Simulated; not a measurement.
An input:

```yaml
crystal:
  lattice:
    - [4.6745037816, 0.0, 0.0]
    - [-2.3372518908, 4.048239025, 0.0]
    - [0.0, 0.0, 2.8018787192]
  atoms:
    - { symbol: Zn, position: [0.0, 1.0, 0.0] }
    - { symbol: Zn, position: [0.3333333333, 0.6666666667, 0.5] }
    - { symbol: Zn, position: [0.6666666667, 0.3333333333, 0.5] }
hamiltonian:
  xc: rpbe
  pseudopotentials:
    kind: paw
    paw:
      Zn: "pseudopotentials/Zn.paw"
basis:
  ecutwfc: 420
  fft_grid_basis: typed
kpoints:
  mp_grid: { grid: [9, 9, 13], shift: [0, 0, 0] }
magnetization:
  spin_polarized: false
scf:
  occupations: { method: fermi_dirac, width: 0.1 }
  lower_state_search: "off"
output:
  stress: true
```

Output

```
Engine: dft, aarch64-unknown-linux-gnu
Pseudopotentials: kind: paw
Pseudopotential: Zn, paw, valence charge 12, recommended cutoff 420 eV (normal) 
Functional definition: RPBE
  parameter kappa = 0.804
  parameter beta = 0.06672455060314922
  exchange = rpbe_x(kappa = kappa, mu = beta*pi^2/3)
  correlation = pbe_c(beta = beta)
Crystal: 3 atoms, lattice volume = 53.021 Å³
Basis set: ecut = 420 eV, 1035 PW (Γ)
Bands: 22, of which v1, the nominal top of the filled ones, is band 18 counted from 1 (17 counted from 0)
Symmetry: 24 space group operations
Space group: P6/mmm (ITA 191), of the structure as read, at distance tolerance 3.8e-5 Å
k-points: 84 of 1053
Non-local potential: Zn, projectors of the file, l = 0: 2, l = 1: 2, l = 2: 3, l = 3: 1
PAW form: soft (Blöchl's): semilocal exchange-correlation on the pseudo side does not see the compensation charge
PAW frozen core: Zn, regenerated for the run's functional, and the local potential with it (the file was generated under x = pbe(κ = 0.804, μ = 0.2195149727645171), c = pbe(β = 0.06672455060314922))
PAW one-centre angular grid: Zn, 590 points (default); XC on 64 Gauss nodes
Initial density: superposition of atomic densities (neutral atoms: chi_scale 0, normalization atom), corrected by the library's trained network
Initial wavefunctions: pseudopotential atomic-orbital guess
Functional: x = rpbe, c = pbe(β = 0.06672455060314922)
SCF iter   1: F=—  HF=-9973.037251 eV  |F-HF|=—  |Δ(HF+E_count)|=         —  Δρ=7.13e-3  dr2=1.30e-2  ethr=1.77e-3  ⟨swp⟩=5.7  Hψ=8108  notcnv=0
SCF iter   2: F=—  HF=-9973.033067 eV  |F-HF|=—  |Δ(HF+E_count)|=   4.18e-3  Δρ=1.40e-3  dr2=7.01e-4  ethr=3.60e-5  ⟨swp⟩=2.0  Hψ=4069  notcnv=0
SCF iter   3: F=—  HF=-9973.032043 eV  |F-HF|=—  |Δ(HF+E_count)|=   1.02e-3  Δρ=8.21e-4  dr2=1.80e-4  ethr=1.95e-6  ⟨swp⟩=2.0  Hψ=3356  notcnv=0
SCF iter   4: F=—  HF=-9973.032099 eV  |F-HF|=—  |Δ(HF+E_count)|=   5.57e-5  Δρ=2.63e-4  dr2=2.42e-5  ethr=4.99e-7  ⟨swp⟩=2.0  Hψ=3353  notcnv=0
SCF iter   5: F=—  HF=-9973.032094 eV  |F-HF|=—  |Δ(HF+E_count)|=   5.31e-6  Δρ=1.27e-4  dr2=5.91e-6  ethr=6.71e-8  ⟨swp⟩=2.0  Hψ=3345  notcnv=0
SCF iter   6: F=—  HF=-9973.032092 eV  |F-HF|=—  |Δ(HF+E_count)|=   1.29e-6  Δρ=2.76e-5  dr2=2.48e-7  ethr=1.64e-8  ⟨swp⟩=2.0  Hψ=3310  notcnv=0
SCF iter   7: F=-9973.032092 eV  HF=-9973.032092 eV  |F-HF|=2.46e-8  |Δ(HF+E_count)|=   6.03e-8  Δρ=9.23e-6  dr2=2.51e-8  ethr=2.78e-10  ⟨swp⟩=4.3  Hψ=6883  notcnv=0
SCF 1 converged in 7 iterations: F = -9973.032092 eV  dr2 = 2.51e-8
SCF converged after 7 iterations
Free energy (F): -9973.032092 eV
Harris-Foulkes:  -9973.032092 eV  (|F-HF|=2.46e-8)
Internal energy: -9972.998725 eV  (E = F + TS)
E sigma→0 (E₀):  -9973.015409 eV
Entropy (-TS):   -0.033368 eV (-11.123 meV/atom)
Fermi energy:    9.131623 eV
--- Per-component energies (eV) ---
  E_band       = 89.554690
  E_kinetic    = 388.617764
  E_local      = -4894.817726  (includes V_loc(G=0)·N_el)
  E_nonlocal   = 1835.363609
  E_hartree    = 2046.572055
  E_xc         = -411.002555
  E_vxc        = -151.857645  (∫ρ·V_xc dr)
  E_paw        = -5494.020216  (= ΣΔE_a)
  E_vpaw       = -1180.908771  (= ΣTr[D̂ρ^β])
  E_aug_tail   = -0.001070  (compensation charges beyond the density's cutoff)
  E_ewald      = -3443.488601
  E_core_change = -0.221985  (= ΣΔE_core)
  E_smearing   = -0.033368  (= −TS)
  E_closure    = 0.000000  (closes the sum)
  Σ components = -9973.032092   (vs F -9973.032092, Δ=0.00e0)
--- Stress (GPa, compression-positive) ---
       -3.559582      -0.000000       0.000000
       -0.000000      -3.559582       0.000000
        0.000000       0.000000      -2.759687
  P = ⅓ Tr σ = -3.2929 GPa (-32.929 kbar)
```

Cost: the RPBE equation of state behind this (3 atoms in its input) took 3.2 s on 2 threads (processor not recorded). The program was a development build.
